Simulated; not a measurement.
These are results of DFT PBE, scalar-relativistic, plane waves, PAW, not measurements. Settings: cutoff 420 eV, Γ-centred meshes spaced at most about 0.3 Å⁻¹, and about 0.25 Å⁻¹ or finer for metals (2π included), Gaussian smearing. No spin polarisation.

Each guess is relaxed in cell and atoms at zero pressure, on a coarse mesh first where it starts far from rest and then on a converged one. The steps can't lower the symmetry of the start, but it can rise. Energies are static (0 K, no zero-point motion).

Two unrelaxed guesses for SiSbTe3:

A.

```
Si Sb Te
1.0
     3.47664    2.00724    3.56827
    -3.47664    2.00724    3.56827
     0.00000   -4.01448    3.56827
Si Sb Te
1 1 3
Direct
  0.23467 0.23467 0.23467
  0.45676 0.45676 0.45676
  0.49049 0.01618 0.49049
  0.49049 0.49049 0.01618
  0.01618 0.49049 0.49049
```

B.

```
Si Sb Te
1.0
     5.37397    0.00000    0.00000
     0.00000    5.37397    0.00000
     0.00000    0.00000    5.37397
Si Sb Te
1 1 3
Direct
  0.00000 0.00000 0.00000
  0.50000 0.50000 0.50000
  0.50000 0.00000 0.00000
  0.00000 0.50000 0.00000
  0.00000 0.00000 0.50000
```

Question: Which guess leads to the lower structure, and by how much?

Answer: A ends lower, by 207 meV/atom. A: R3m at 29.9 Å³/atom → R3m at 45.6 Å³/atom; B: Pm-3m at 31.0 Å³/atom → Pm-3m (cubic perovskite type) at 29.2 Å³/atom. Counting all near atoms (for each partner element, those within 1.25 times its shortest distance or 1.15 times the sum of covalent radii, where it is the nearest in units of that sum or under 1.3; a plus sign parts groups by distance over the sum of covalent radii; the shortest distance is added where it exceeds 1.18 times the sum of covalent radii), the end of A has Si 3, Sb 3+3, Te 2+1 and the end of B has Si 6, Sb 12 from 3.7 Å, Te 2. End of A. Conventional cell: a = 7.627 Å, c = 13.567 Å. Around Si lie 3 Te at 2.65 Å; Sb is surrounded by 3 Te at 2.85 Å and 3 Te at 3.54 Å; Te is surrounded by 1 Si at 2.65 Å, 1 Sb at 2.85 Å and 1 Sb at 3.54 Å. End of B. Conventional cell: a = 5.267 Å. Around Si lie 6 Te at 2.63 Å; Sb has 12 Te at 3.72 Å; Te is surrounded by 2 Si at 2.63 Å, 4 Sb at 3.72 Å and 8 Te at 3.72 Å.

Cells without such a test can be saddle points. Shaken at random and relaxed again, the end of B falls into a cell with space group Cm (No. 8), 0.33 eV/atom lower and the lowest form computed, so it is a saddle point or a shallow minimum. Even the lowest of the cells shown lies +0.24 eV/atom against the elements. Weakly bound directions are ill-defined at this level, which has no dispersion term (R3m), and this can change margins and order among such cells. These runs have no spin–orbit coupling, which can matter for Sb and Te. In R3m, Pm-3m an odd number of electrons in the primitive cell allows no gap without spin; a larger cell or a magnetic state could open one. Some candidate types were left out of the draw beforehand, so a known form may be missing.
